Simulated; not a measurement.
# A Be–Hf split interstitial in perovskite SrHfO3, 41 atoms, charge 0, part 3 of 3

PAW.

## Step 4: r²SCAN single point

in.yaml reads:

```yaml
crystal:
  lattice:
    - [8.211132, 0.000000, 0.000000]
    - [0.000000, 8.211132, 0.000000]
    - [0.000000, 0.000000, 8.211132]
  atoms:
    - { symbol: Sr, position: [0.973404, 0.983556, 0.988288] }
    - { symbol: Sr, position: [0.965367, 0.986270, 0.500135] }
    - { symbol: Sr, position: [0.999922, 0.487262, 0.016185] }
    - { symbol: Sr, position: [0.008572, 0.514862, 0.487521] }
    - { symbol: Sr, position: [0.497128, 0.974863, 0.993795] }
    - { symbol: Sr, position: [0.515283, 0.007568, 0.518864] }
    - { symbol: Sr, position: [0.462641, 0.485326, 0.009199] }
    - { symbol: Sr, position: [0.541070, 0.526376, 0.519550] }
    - { symbol: Hf, position: [0.211628, 0.165088, 0.227765] }
    - { symbol: Hf, position: [0.244844, 0.244189, 0.740030] }
    - { symbol: Hf, position: [0.246922, 0.775116, 0.251616] }
    - { symbol: Hf, position: [0.248576, 0.746478, 0.746800] }
    - { symbol: Hf, position: [0.732657, 0.252673, 0.247698] }
    - { symbol: Hf, position: [0.744691, 0.251482, 0.751426] }
    - { symbol: Hf, position: [0.745388, 0.744723, 0.247223] }
    - { symbol: Hf, position: [0.753336, 0.744077, 0.756707] }
    - { symbol: O, position: [0.271370, 0.200995, 0.991468] }
    - { symbol: O, position: [0.224580, 0.286753, 0.466357] }
    - { symbol: O, position: [0.224854, 0.784587, 0.997440] }
    - { symbol: O, position: [0.285827, 0.710217, 0.499610] }
    - { symbol: O, position: [0.701954, 0.285456, 0.996565] }
    - { symbol: O, position: [0.756785, 0.208309, 0.497532] }
    - { symbol: O, position: [0.799804, 0.723051, 0.000522] }
    - { symbol: O, position: [0.716586, 0.778396, 0.503560] }
    - { symbol: O, position: [0.977471, 0.233726, 0.196278] }
    - { symbol: O, position: [0.995121, 0.216390, 0.766073] }
    - { symbol: O, position: [0.995578, 0.753954, 0.298865] }
    - { symbol: O, position: [0.000420, 0.775161, 0.715425] }
    - { symbol: O, position: [0.488050, 0.325878, 0.287595] }
    - { symbol: O, position: [0.493733, 0.276929, 0.713262] }
    - { symbol: O, position: [0.504820, 0.706104, 0.208860] }
    - { symbol: O, position: [0.502256, 0.718084, 0.785534] }
    - { symbol: O, position: [0.376661, 0.990732, 0.269519] }
    - { symbol: O, position: [0.276242, 0.997319, 0.707222] }
    - { symbol: O, position: [0.221670, 0.511811, 0.220720] }
    - { symbol: O, position: [0.218497, 0.493441, 0.783663] }
    - { symbol: O, position: [0.728796, 0.997800, 0.215237] }
    - { symbol: O, position: [0.722691, 0.996811, 0.781347] }
    - { symbol: O, position: [0.779776, 0.496513, 0.288849] }
    - { symbol: O, position: [0.779314, 0.498073, 0.710749] }
    - { symbol: Be, position: [0.319669, 0.399874, 0.329744] }
  symmetry: { detect: false }
kpoints:
  mp_grid: { grid: [1, 1, 1], shift: [0.25, 0.25, 0.25] }
hamiltonian:
  xc: r2scan
scf:
  occupations: { method: fermi_dirac, width: 0.01 }
output:
  forces: true
  eigenvalues: true
  populations: true
  eigenstates: { kpoints: [[0.25, 0.25, 0.25]], e_range: [-6.0, 6.0], localisation: true }
  write_density: true
  write_potential: true
  elf: true
  volumetric_format: npy
```

The run is started by

```
$ dft run in.yaml --threads 8 --pin off --max-ram 13300MiB --runs-dir r --events-out ev --progress --plain
```

The program printed:

```text
Pseudopotentials: kind: paw
Functional definition: r2SCAN
  parameter k0 = 0.174
  parameter k1 = 0.065
  parameter a1 = 4.9479
  exchange = r2scan_x(k0 = k0, k1 = k1, a1 = a1)
  correlation = r2scan_c
Crystal: 41 atoms, lattice volume = 553.617 Å³
Basis set: ecut = 500 eV, 13997 PW (Γ), exchange–correlation on 240×240×240 points (64 copies of the dense FFT grid, shifted against one another)
Bands: 261, of which v1, the nominal top of the filled ones, is band 217 counted from 1 (216 counted from 0)
Symmetry: 1 space group operations
k-points: 1
Non-local potential: Sr, projectors of the file, l = 0: 3, l = 1: 2, l = 2: 2
Non-local potential: Hf, projectors of the file, l = 0: 3, l = 1: 2, l = 2: 2, l = 3: 3
Non-local potential: O, projectors of the file, l = 0: 2, l = 1: 2, l = 2: 1
Non-local potential: Be, projectors of the file, l = 0: 2, l = 1: 2, l = 2: 1
PAW form: soft (Blöchl's): semilocal exchange-correlation on the pseudo side does not see the compensation charge
PAW frozen core: Sr, regenerated for the run's functional (the file was generated under x = pbe(κ = 0.804, μ = 0.2195149727645171), c = pbe(β = 0.06672455060314922))
PAW frozen core: Hf, regenerated for the run's functional (the file was generated under x = pbe(κ = 0.804, μ = 0.2195149727645171), c = pbe(β = 0.06672455060314922))
PAW frozen core: O, regenerated for the run's functional (the file was generated under x = pbe(κ = 0.804, μ = 0.2195149727645171), c = pbe(β = 0.06672455060314922))
PAW frozen core: Be, regenerated for the run's functional (the file was generated under x = pbe(κ = 0.804, μ = 0.2195149727645171), c = pbe(β = 0.06672455060314922))
PAW one-centre angular grid: Sr, 302 points (default); XC on 160 Gauss nodes
PAW one-centre angular grid: Hf, 974 points (default); XC on 160 Gauss nodes
PAW one-centre angular grid: O, 302 points (default); XC on 160 Gauss nodes
PAW one-centre angular grid: Be, 302 points (default); XC on 255 of its mesh's 2635 points in the sphere
Initial density: superposition of atomic densities (neutral atoms: chi_scale 0, normalization atom), corrected by the library's trained network
Initial wavefunctions: pseudopotential atomic-orbital guess
Functional: x = r2scan, c = r2scan; τ floored in thin density (d = 2e-4 eV/Å³)
SCF iter   1: F=—  HF=-168122.325272 eV  |F-HF|=—  |Δ(HF+E_count)|=         —  Δρ=1.09e-2  dr2=9.74e-1  dr2_τ=2.06e0  ethr=1.77e-3  ⟨swp⟩=7.0  Hψ=1051  notcnv=0  defer=6
preconditioner: auto → Resta (q_TF=auto, 2.620 Å⁻¹)  ε∞=4.7  [insulator: Δε(μ)=1.417 eV  Ē_g=15.467 eV  σ=0.010 eV  W_gap=1.00  n_scr=170 (ndim 8)  ℏωp=29.7 eV  f_vac=0.012  D(μ)=0.00/eV (n_scr^D=0)  ε∞_Penn≈4.7]
SCF iter   2: F=—  HF=-168123.239043 eV  |F-HF|=—  |Δ(HF+E_count)|=   9.14e-1  Δρ=5.83e-3  dr2=2.42e-1  dr2_τ=1.93e-2  ethr=2.24e-4  ⟨swp⟩=3.0  Hψ=525  notcnv=0  defer=37
SCF iter   3: F=—  HF=-168123.208691 eV  |F-HF|=—  |Δ(HF+E_count)|=   3.04e-2  Δρ=3.18e-3  dr2=5.57e-2  dr2_τ=4.42e-3  ethr=5.59e-5  ⟨swp⟩=3.0  Hψ=366  notcnv=0  defer=37
SCF iter   4: F=—  HF=-168123.198142 eV  |F-HF|=—  |Δ(HF+E_count)|=   1.05e-2  Δρ=9.40e-4  dr2=6.34e-3  dr2_τ=9.92e-4  ethr=1.28e-5  ⟨swp⟩=3.0  Hψ=449  notcnv=0  defer=37
SCF iter   5: F=—  HF=-168123.197527 eV  |F-HF|=—  |Δ(HF+E_count)|=   6.15e-4  Δρ=4.10e-4  dr2=8.92e-4  dr2_τ=7.87e-5  ethr=1.46e-6  ⟨swp⟩=2.0  Hψ=486  notcnv=0  defer=37
SCF iter   6: F=—  HF=-168123.197656 eV  |F-HF|=—  |Δ(HF+E_count)|=   1.29e-4  Δρ=1.65e-4  dr2=1.49e-4  dr2_τ=2.29e-5  ethr=2.06e-7  ⟨swp⟩=2.0  Hψ=435  notcnv=0  defer=37
SCF iter   7: F=—  HF=-168123.197631 eV  |F-HF|=—  |Δ(HF+E_count)|=   2.45e-5  Δρ=6.31e-5  dr2=2.10e-5  dr2_τ=2.61e-6  ethr=3.44e-8  ⟨swp⟩=2.0  Hψ=434  notcnv=0  defer=37
SCF iter   8: F=—  HF=-168123.197146 eV  |F-HF|=—  |Δ(HF+E_count)|=   4.85e-4  Δρ=2.60e-5  dr2=3.90e-6  dr2_τ=4.36e-7  ethr=4.85e-9  ⟨swp⟩=2.0  Hψ=435  notcnv=0  defer=37
SCF iter   9: F=—  HF=-168123.197146 eV  |F-HF|=—  |Δ(HF+E_count)|=   4.29e-7  Δρ=1.06e-5  dr2=5.31e-7  dr2_τ=7.60e-8  ethr=8.98e-10  ⟨swp⟩=2.0  Hψ=440  notcnv=0  defer=37
SCF iter  10: F=-168123.197146 eV  HF=-168123.197146 eV  |F-HF|=1.04e-8  |Δ(HF+E_count)|=   6.02e-8  Δρ=3.87e-6  dr2=7.65e-8  dr2_τ=1.45e-8  ethr=2.30e-11  ⟨swp⟩=18.0  Hψ=2633  notcnv=0
SCF 1 converged in 10 iterations: F = -168123.197146 eV  dr2 = 7.65e-8
NSCF: frozen V_eff on 1 k-points
SCF converged after 10 iterations
Free energy (F): -168123.197146 eV
Harris-Foulkes:  -168123.197146 eV  (|F-HF|=1.04e-8)
Internal energy: -168123.197146 eV  (E = F + TS)
E sigma→0 (E₀):  -168123.197146 eV
Fermi energy:    14.709061 eV
--- Per-component energies (eV) ---
  E_band       = -1232.149071
  E_kinetic    = 9623.843419
  E_local      = -64714.660765  (includes V_loc(G=0)·N_el)
  E_nonlocal   = -7221.646817
  E_hartree    = 28468.076215
  E_xc         = -5382.377942
  E_vxc        = -6362.289635  (∫ρ·V_xc dr)
  E_paw        = -81245.160738  (= ΣΔE_a)
  E_vpaw       = 10150.593911  (= ΣTr[D̂ρ^β])
  E_aug_tail   = 0.024816  (compensation charges beyond the density's cutoff)
  E_vtau       = 355.844083  (kinetic-family band-sum trace: ∫τ·v_τ [+ j·A + Jᵃ·Aᵃ] dr)
  E_ewald      = -47651.920606
  E_core_change = 0.625274  (= ΣΔE_core)
  E_smearing   = -0.000000  (= −TS)
  E_closure    = 0.000000  (closes the sum)
  Σ components = -168123.197146   (vs F -168123.197146, Δ=0.00e0)
--- Forces (eV/Å), atoms counted from 1 ---
  atom   1  Sr     0.04885147     0.04033355     0.03704760
  atom   2  Sr     0.08925840     0.08496998    -0.02852423
  atom   3  Sr    -0.02615101    -0.00168566    -0.05514043
  atom   4  Sr     0.00168841    -0.05514615     0.06152525
  atom   5  Sr     0.01898140     0.02423687    -0.01954402
  atom   6  Sr    -0.01204959     0.00234944    -0.02210966
  atom   7  Sr     0.01642716     0.00306209    -0.07193224
  atom   8  Sr    -0.05740399    -0.04491771    -0.01870042
  atom   9  Hf     0.00543295    -0.10265385     0.07022556
  atom  10  Hf     0.00090131     0.00661965     0.03468012
  atom  11  Hf     0.01374668     0.11184520    -0.01428240
  atom  12  Hf    -0.00759963    -0.00597457     0.00611095
  atom  13  Hf     0.05637807    -0.01038304    -0.01345736
  atom  14  Hf     0.00351024     0.04019185     0.00502648
  atom  15  Hf    -0.01424487    -0.00546849    -0.00398313
  atom  16  Hf    -0.00617343    -0.05986297     0.02725234
  atom  17  O     -0.01121147     0.03634139    -0.08823060
  atom  18  O      0.07556461     0.06362767    -0.01711698
  atom  19  O     -0.01411175    -0.02245924    -0.04017830
  atom  20  O     -0.01103812     0.02982534     0.01699548
  atom  21  O      0.02947633    -0.03047577    -0.01248289
  atom  22  O      0.02113958     0.06507917    -0.00030890
  atom  23  O     -0.06860608    -0.00486664    -0.02723486
  atom  24  O      0.02987498    -0.00867521     0.00551207
  atom  25  O     -0.09085758     0.06586317     0.04797685
  atom  26  O     -0.00618916     0.01678745    -0.02473454
  atom  27  O     -0.03533114    -0.01876584    -0.05717713
  atom  28  O     -0.01294358    -0.02724634     0.03030029
  atom  29  O     -0.19611686     0.05640864     0.03674765
  atom  30  O     -0.01673493    -0.00706567     0.02859975
  atom  31  O      0.05187021    -0.00522152     0.03931942
  atom  32  O      0.01101518     0.01633488    -0.02269776
  atom  33  O      0.01272672    -0.00377654     0.00756639
  atom  34  O     -0.04944805    -0.00109639     0.00411633
  atom  35  O      0.15119069    -0.18996276     0.20327663
  atom  36  O      0.00694694     0.00867627    -0.05157391
  atom  37  O      0.00834307    -0.00331397     0.02891999
  atom  38  O      0.03561350     0.00036064    -0.03651547
  atom  39  O     -0.03748750     0.01648810    -0.04204232
  atom  40  O      0.01709842    -0.00397114     0.07215985
  atom  41  Be    -0.03233115    -0.07642236    -0.09533536
  max |Σ_I F_I| component: 5.61e-5 eV/Å
--- Band table (eV) ---
  k-point 0: bands = ["-51.2281", "-51.0035", "-50.9730", "-50.9158", "-50.8771", "-50.6507", "-50.4077", "-50.1819", "-22.9645", "-22.8807", "-22.8550", "-22.7997", "-22.7720", "-22.7235", "-22.6520", "-22.5653", "-19.3939", "-19.3483", "-19.3343", "-19.2686", "-19.2120", "-19.2020", "-19.1602", "-19.1197", "-19.1084", "-19.0825", "-19.0810", "-19.0567", "-19.0418", "-19.0163", "-18.9870", "-18.8745", "-18.8145", "-18.7941", "-18.6430", "-18.6377", "-18.6063", "-18.4405", "-18.3901", "-18.2019", "-7.5306", "-7.3641", "-7.2220", "-7.2012", "-7.0456", "-6.9624", "-6.9231", "-6.7694", "-6.7175", "-6.6871", "-6.6383", "-6.5436", "-6.5333", "-6.4916", "-6.4534", "-6.3947", "-6.3236", "-6.2996", "-6.2008", "-6.1153", "-6.1003", "-6.0111", "-5.9783", "-5.8023", "-4.4130", "-4.3424", "-4.3076", "-4.2883", "-4.2373", "-4.2096", "-4.2011", "-4.1646", "-4.1540", "-4.1395", "-4.1047", "-4.0777", "-4.0592", "-4.0255", "-3.9862", "-3.9255", "-3.9199", "-3.8978", "-3.8502", "-3.7925", "-3.7437", "-3.7137", "-3.6781", "-3.5057", "0.4246", "0.4300", "0.4319", "0.4450", "0.4495", "0.4845", "0.4866", "0.6673", "0.6834", "0.6878", "0.6894", "0.6934", "0.7031", "0.7047", "0.7077", "0.7110", "0.7141", "0.7172", "0.7267", "0.7332", "0.7501", "0.7632", "0.7651", "0.7689", "0.7754", "0.7839", "0.7867", "0.7885", "0.7917", "0.7937", "0.8062", "0.8112", "0.8162", "0.8312", "0.8394", "1.0224", "1.0238", "1.0383", "1.0404", "1.0501", "1.0705", "1.0729", "1.2166", "1.2224", "1.2304", "1.2458", "1.2534", "1.3005", "1.3068", "1.3985", "1.4010", "1.4430", "1.4474", "1.4699", "1.5385", "1.5429", "6.1106", "6.5420", "6.6049", "6.6717", "6.7775", "6.8277", "6.8709", "6.9410", "6.9934", "7.0124", "7.0787", "7.1317", "7.1667", "7.2481", "7.3098", "7.4272", "7.5140", "7.6298", "7.6518", "7.7786", "7.8428", "7.9089", "7.9472", "8.0481", "8.1043", "8.1556", "8.1765", "8.2036", "8.2457", "8.2857", "8.3000", "8.3386", "8.4057", "8.4350", "8.5006", "8.5340", "8.5755", "8.6654", "8.7207", "8.7839", "8.8527", "8.9813", "9.0655", "9.0973", "9.1885", "9.2490", "9.2697", "9.3834", "9.4105", "9.4710", "9.4840", "9.5283", "9.5413", "9.5743", "9.6060", "9.6467", "9.7006", "9.7307", "9.7827", "9.8200", "9.8814", "9.8965", "9.9408", "9.9981", "10.0770", "10.1228", "10.1762", "10.2152", "10.2343", "10.3380", "10.3611", "10.5503", "14.0984", "15.3197", "15.6574", "15.7821", "15.8603", "16.0001", "16.0487", "16.2674", "16.5667", "16.7192", "16.7881", "16.8815", "16.9671", "17.0147", "17.0542", "17.1648", "17.2511", "17.3493", "17.4117", "17.5013", "17.5658", "17.6633", "17.6991", "17.7894", "17.8530", "17.9403", "17.9977", "18.1025", "18.1807", "18.2602", "18.3879", "18.5218", "18.5589", "18.6338", "18.6916", "18.7828", "18.9002", "18.9527", "19.0135", "19.0743", "19.1518", "19.2044", "19.2624", "19.3705", "19.4118"]
--- Löwdin populations: 41 sites ---
  site symbol       q [e]
     0     Sr      8.2471
     1     Sr      8.2680
     2     Sr      8.2320
     3     Sr      8.2319
     4     Sr      8.2352
     5     Sr      8.2335
     6     Sr      8.2355
     7     Sr      8.2237
     8     Hf     25.3430
     9     Hf     24.6633
    10     Hf     24.8286
    11     Hf     24.7002
    12     Hf     24.6686
    13     Hf     24.7035
    14     Hf     24.7293
    15     Hf     24.7478
    16      O      6.8498
    17      O      7.0277
    18      O      6.8989
    19      O      6.9121
    20      O      6.8917
    21      O      6.9350
    22      O      6.8968
    23      O      6.9664
    24      O      6.8609
    25      O      6.8893
    26      O      6.9297
    27      O      6.9015
    28      O      7.1063
    29      O      6.8989
    30      O      6.9210
    31      O      6.9267
    32      O      6.8664
    33      O      6.8927
    34      O      7.1773
    35      O      6.9175
    36      O      6.9113
    37      O      6.9422
    38      O      6.9085
    39      O      6.8988
    40     Be      0.4533
  spilling = 0.006747 (of n_electrons = 434.000000)
```

It took 17 s on 8 threads of Intel Xeon Platinum 8259CL at 2.50GHz, shared host; peak memory 2.2 GiB.

Top filled level 14.098 eV, lowest empty level 15.320 eV: 1.22 eV apart at the single k point (¼, ¼, ¼).

Frontier states and how far they spread:

```csv
level (eV),spin,filling,atoms sharing it,main element,its share,largest atom
0.00,both,2.00,6.0,Hf,0.50,Hf9 (0.35)
1.22,both,0.00,11.8,Hf,0.47,Hf9 (0.23)
1.56,both,0.00,16.4,Hf,0.56,Hf16 (0.15)
1.68,both,0.00,17.2,Hf,0.55,Hf10 (0.13)
1.76,both,0.00,13.8,Hf,0.57,Hf10 (0.17)
```

On these atoms r²SCAN leaves forces up to 0.32 eV/Å (on O35), as they were relaxed at another level of theory (and may have been on other k points).

Density in a lattice plane of the grid's cell (edges 8.21 and 8.21 Å, at 0.400 of the third edge), which holds Be.

Values in e/Å³, 12 rows by 12 columns:
```
0.40 0.16 0.09 0.11 0.09 0.38 0.42 0.11 0.17 0.16 0.06 0.16
0.06 0.09 0.42 0.57 0.14 0.07 0.09 0.06 0.09 0.17 0.11 0.06
0.05 0.10 0.55 0.80 0.18 0.15 0.26 0.13 0.19 0.73 0.45 0.09
0.04 0.05 0.14 0.18 0.08 0.13 0.26 0.14 0.16 0.58 0.39 0.08
0.20 0.11 0.09 0.10 0.05 0.07 0.24 0.22 0.08 0.11 0.09 0.08
0.75 0.34 0.26 0.35 0.12 0.08 0.36 0.35 0.07 0.05 0.05 0.21
0.34 0.18 0.23 0.40 0.18 0.16 0.23 0.14 0.07 0.11 0.09 0.12
0.05 0.05 0.14 0.25 0.08 0.68 1.16 0.28 0.17 0.60 0.41 0.09
0.07 0.07 0.29 0.52 0.24 0.61 1.33 0.31 0.21 0.77 0.46 0.10
0.12 0.09 0.21 0.29 0.12 0.14 0.20 0.10 0.09 0.17 0.12 0.10
0.90 0.31 0.07 0.07 0.09 0.58 0.65 0.14 0.16 0.14 0.07 0.31
1.74 0.60 0.05 0.05 0.15 1.37 1.51 0.27 0.36 0.30 0.09 0.60
```
Columns run along the first of these edges and rows up along the second, over one cell in 12 and 12 even steps from the bottom left corner. Atoms in the plane (fractional): Be at (0.32, 0.33).

ELF in the same plane.

Ten even steps from '0' (0.01) to '9' (0.87):
```
985000000599951267630158
420023210135410133210013
000367641000000000000000
001477752012331001233100
001466641025652013455300
000244320036652014676410
000011100022210014666300
210000000000111001232001
762024431002565200000026
983147763002576200000048
872147874100122000000037
430024541133210001232002
000001100288873014666300
000123300399985114677410
000256641379985013566300
000256641136763001233100
000135420000100000010000
652001100256520022100025
997200000699961166520179
998300001799971278740289
```
Columns run along the first of these edges and rows up along the second, over one cell in 24 and 20 even steps from the bottom left corner. Atoms in the plane (fractional): Be at (0.32, 0.33).

Both are smooth fields of the valence electrons: close to the nuclei they are not physical.

The highest ELF values outside the cores: 0.94 between the atoms, 1.7 Å from Hf; 0.86 beside O, off the lines to its neighbours, 0.6 Å from O; 0.85 in the shell around O, 0.7 Å from O.

## Step 5: Results

What follows sums up all 3 parts.

```
             level                     time  top filled to lowest empty (eV)
PBEsol, relaxation  2.1 min (8 CPU threads)                             0.89
             HSE06    2 min (8 CPU threads)                             1.87
            r²SCAN     17 s (8 CPU threads)                             1.22
```

| quantity | value |
| --- | --- |
| relaxation | 26 recorded steps, 26.70 eV gained |
| largest shift | 1.09 Å (O33) |

**What this shows.** The relaxation lowers the energy by 26.70 eV; the largest shift is 1.09 Å (O33). At the same k points, PBEsol gives a spacing 0.97 eV smaller and r²SCAN gives a spacing 0.65 eV smaller than the 1.87 eV of HSE06. In a defect cell this spacing can involve defect levels, so it need not be the gap. The HSE06 single point took about 7.1 times as long as the r²SCAN one on the same kind of device.
